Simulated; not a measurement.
Method: DFT PBE, scalar-relativistic, plane waves, PAW. Cutoff 420 eV, Γ-centred meshes of about 0.25 Å⁻¹ or finer for metals and 0.3 Å⁻¹ for insulators (2π included), Gaussian smearing. No spin polarisation.

Temperature and zero-point effects are left out.

Compare these two cells of SnC₂, each relaxed at this level.

1.

```
Sn C
1.0
     4.29247    0.00000    0.00000
    -2.14623    3.71739    0.00000
     0.00000    0.00000   11.42918
Sn C
3 6
Direct
  0.00000 0.00000 0.50000
  0.33333 0.66667 0.36097
  0.66667 0.33333 0.63903
  0.66665 0.00000 0.00000
  0.00000 0.33335 0.00000
  0.33335 0.33335 0.00000
  0.66665 0.66665 0.00000
  0.33335 0.00000 0.00000
  0.00000 0.66665 0.00000
```

2.

```
Sn C
1.0
     1.73753    1.00316    3.91679
    -1.73753    1.00316    3.91679
     0.00000   -2.00632    3.91679
Sn C
1 2
Direct
  0.50000 0.50000 0.50000
  0.05631 0.05631 0.05631
  0.94369 0.94369 0.94369
```

Question: Which would you expect to be lower, and how large is the difference?

Answer: Cell 1 is lower, by 0.87 eV/atom. Cell 1 has space group P-3m1 (No. 164), 20.3 Å³/atom and no gap on its mesh; cell 2 has space group R-3m (No. 166), 13.7 Å³/atom and no gap. Counting C atoms around Sn (those within 1.25 times the shortest such distance or 1.15 times the sum of covalent radii; a plus sign parts nearer from farther groups; the shortest distance is added where it is long for a bond; a slash parts the counts of unlike sites), cell 1 has Sn 6+6 from 4.4 Å/48 from 5.9 Å and cell 2 has Sn 6. Cell 1 holds C–C nets (shortest 1.43 Å); cell 2 holds C–C pairs (shortest 1.32 Å). Even the lower one lies +0.13 eV/atom against the reference forms of the elements (uncorrected), so neither is stable at this level. In cell 1, around Sn on a site of symmetry -3m lie 6 Sn at 2.94 Å; Sn on a site of symmetry 3m is surrounded by 3 Sn at 2.94 Å; C has 3 C at 1.43 Å. In cell 2, Sn is surrounded by 6 C at 2.39 Å; around C lie 1 C at 1.32 Å and 3 Sn at 2.39 Å. Both come from trial cells of a structure search, whose lowest cell (P1, 20.5 Å³/atom) lies 57 meV/atom below the lower of the two.

Weakly bound directions are ill-defined at this level, which has no dispersion term (P-3m1), and this can change margins and order among such cells. Cell 1 has imaginary phonons (to 50i cm⁻¹ on its k mesh, which matters in a metal), so it may be a saddle point. A kick in its own cell came back all the same. Other cells relaxed within their symmetry can be saddle points. Some types were kept out of the candidates beforehand, so the set may lack a known form.

Wall time of the runs, where recorded: PBE cell relaxation (3 runs, 3 to 18 atoms), 35 s to 6.5 min each on 1 to 4 threads; PBE phonon run, 16 min on 3 threads. They ran on Intel Xeon Platinum 8259CL (Skylake/Cascade Lake). Launch command of the longest: `dft run input.yaml --threads 3 --pin off --max-ram 7680MiB --backend cpu --events-out ev --progress --plain --runs-dir out`. Each time covers all that its run computed. The hosts were shared with other jobs. The program was a development build.
